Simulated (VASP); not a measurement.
Runs of VASP 6.6.1 on TePd. The structure is hexagonal, space group P-6m2 (No. 187). Conventional cell: a = 4.035 Å, b = 4.035 Å, c = 3.938 Å, α = 90.00°, β = 90.00°, γ = 120.00°. Pd (site symmetry -6m2) is surrounded by 6 Te at 3.05 Å. Te (site symmetry -6m2) has 6 Pd at 3.05 Å as nearest neighbours. Measurements of this composition are mostly on another form, of space group No. 194.

| spin | U | fixed moment (μB) | gap on the mesh (eV) | pressure (GPa) | moment (μB) |
| --- | --- | --- | --- | --- | --- |
| collinear, random start | Pd d U = 4 eV | - | none | (a) | 0.00 |
| off | Pd d U = 4 eV | - | none | -16.6 | - |
| collinear, ferromagnetic start | Pd d U = 6 eV | - | none | -17.2 | 0.00 |
| collinear, ferromagnetic start | Pd d U = 4 eV | 3 | - | -7.9 | 3.00 |
| collinear, random start | Pd d U = 6 eV | - | none | -17.2 | 0.00 |

Alike in all rows: task single point; level LDA+U; potentials or basis VASP PAW LDA potentials, release 64 (Pd, Te); cell as given; k mesh 5 × 5 × 5; cutoff (eV) 520; smearing gaussian 0.05 eV.

Question: Fill in the values left out.

Answer: (a) -16.7.

Caveats: the U is typed as a test and isn't derived for this compound; U without spin polarisation on a metal has little footing (some runs); the moment is held away from its start (some runs); the total moment is fixed, so each spin has its own Fermi level (some runs).

A k mesh can miss the band edges, and the runs leave out spin-orbit coupling on Pd, Te.

A gap of «none» marks a metal or a gap under the smearing width.

Run times: 5 timed runs behind this (LDA+U single point; inputs of 2 atoms) needed 10 to 31 s of wall time each (median 18 s), on one MPI rank of Intel Xeon Platinum 8375C (Ice Lake). Launch command: `mpirun -np 1 vasp_std > vasp.out`. The hosts were shared, so the times are rough.
